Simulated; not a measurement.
# Two states of EuPt2

```
CELL_PARAMETERS angstrom
-0.10690 3.70775 3.82387
3.66469 -0.00432 3.72131
3.74276 3.68324 -0.08239
ATOMIC_POSITIONS crystal
Pt 0.62257 0.63710 0.62228
Pt 0.12453 0.63360 0.61675
Pt 0.64160 0.61996 0.12434
Pt 0.62661 0.13938 0.62262
Eu 0.01006 0.99879 0.99431
Eu 0.24980 0.22300 0.25396
```

The numbers come from plane-wave PAW DFT: PBE, with U_eff = 5.43 eV on Eu f (all-electron-ortho-atomic projectors), 420 eV, 4×4×4 (shifted by 0, 0.5, 0 steps) k points, fermi-dirac occupations (width 0.1 eV). Nothing was relaxed.

State A: Eu5 up, Eu6 up (collinear spin). State B: Eu5 up, Eu6 down (collinear spin).

**Question.** Compare the two self-consistent states.

**Answer.** State A is lower by 9.8 meV an atom at zero smearing; in free energy at this smearing B lies +9.2 meV an atom from A. So small a gap isn't resolved on this mesh where a state is a metal.

```
state  free energy (meV/atom)  largest moment in a small sphere (μB)  net moment (μB/cell)  gap on mesh (eV)  pressure (GPa)  largest force (eV/Å)
    A                     0.0                                   6.89                 14.21             metal            23.2                  1.37
    B                     9.2                                   6.83                  0.01             metal            23.2                  1.36
```

Origin: a strained cell with displaced atoms, so it need not be a known compound. Caveats: the k mesh is coarse if the cell is a metal; atoms or cell far from equilibrium.

Time and hardware: of two timed runs behind this (inputs of 6 atoms), the shorter took 45 s of wall time and the longer 53 s, on one thread (processor not recorded). The program was a development build.
